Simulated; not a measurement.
## ZrTa2: competing structures

All numbers below come from DFT PBE, scalar-relativistic, plane waves, PAW. Settings: cutoff 420 eV, Γ-centred meshes spaced at most about 0.3 Å⁻¹, and about 0.25 Å⁻¹ or finer for metals (2π included), Gaussian smearing. No spin polarisation.

Formation energies are uncorrected and refer to the elements' standard structures at the same level.

All energies are static (0 K, no zero-point motion). Larger cells and other orderings weren't all tried, so the list isn't exhaustive. These runs have no spin–orbit coupling, which can matter for Ta.

Invented guesses were relaxed alike, and ends that match in structure were merged. ΔE counts from the first row. Coordination counts all near atoms (those within 1.25 times the shortest distance at each site; a plus sign parts nearer from farther groups). The ends were matched against large subsets of the Crystallography Open Database and the Materials Project, so a missing match doesn't prove that a structure is unreported.

```tsv
#	reached from	type and space group	atoms	Å³/atom	coordination	ΔE (meV/atom)	gap on mesh (eV)	in databases
1	cubic Laves (C15) type (Fd-3m)	cubic Laves (C15), Fd-3m (No. 227)	6	20.4	Zr 16, Ta 6+6	0	0.00	no match
2	CaCl2 type (Pnnm), changed on relaxing	I4/mmm (No. 139)	3	23.0	Zr 8, Ta 6+4	1138	0.00	no match
3	H2S type (Fm-3m)	fluorite, Fm-3m (No. 225)	3	22.6	Zr 8, Ta 4+6	1152	0.00	no match
4	cuprite type (Pn-3m)	cuprite, Pn-3m (No. 224)	6	30.2	Zr 4, Ta 2	3172	0.00	no match
```

The lowest: Space group Fd-3m (No. 227), cubic, a = 7.877 Å. Around Zr lie 12 Ta at 3.27 Å and 4 Zr at 3.41 Å; Ta has 6 Ta at 2.78 Å and 6 Zr at 3.27 Å. Its energy over the elements is +0.07 eV/atom. It can't be a ground state, since the elements alone are lower. An observed structure of this formula, if there is one, may be missing.

```cif
data_structure
_symmetry_space_group_name_H-M 'Fd-3m:1'
_symmetry_Int_Tables_number 227
_cell_length_a 7.8766
_cell_length_b 7.8766
_cell_length_c 7.8766
_cell_angle_alpha 90.000
_cell_angle_beta 90.000
_cell_angle_gamma 90.000
_cell_volume 488.67
loop_
_atom_site_label
_atom_site_type_symbol
_atom_site_symmetry_multiplicity
_atom_site_Wyckoff_symbol
_atom_site_fract_x
_atom_site_fract_y
_atom_site_fract_z
_atom_site_occupancy
Zr1 Zr 8 b 0.00000 0.00000 0.50000 1
Ta1 Ta 16 c 0.12500 0.12500 0.12500 1
```

The second: Space group I4/mmm (No. 139), tetragonal, a = 4.892 Å, c = 5.768 Å. Around Zr lie 8 Ta at 2.84 Å; around Ta lie 4 Zr at 2.84 Å, 2 Ta at 2.88 Å and 4 Ta at 3.46 Å. Counting all near atoms, the first has Zr 16, Ta 6+6 and the second has Zr 8, Ta 6+4. Cells relaxed within their symmetry can be saddle points.

```cif
data_structure
_symmetry_space_group_name_H-M 'I4/mmm'
_symmetry_Int_Tables_number 139
_cell_length_a 4.8918
_cell_length_b 4.8918
_cell_length_c 5.7680
_cell_angle_alpha 90.000
_cell_angle_beta 90.000
_cell_angle_gamma 90.000
_cell_volume 138.03
loop_
_atom_site_label
_atom_site_type_symbol
_atom_site_symmetry_multiplicity
_atom_site_Wyckoff_symbol
_atom_site_fract_x
_atom_site_fract_y
_atom_site_fract_z
_atom_site_occupancy
Zr1 Zr 2 a 0.00000 0.00000 0.00000 1
Ta1 Ta 4 d 0.50000 0.00000 0.25000 1
```

Some structure types and database cells were kept out of the candidates from the start, so a known form may be missing.
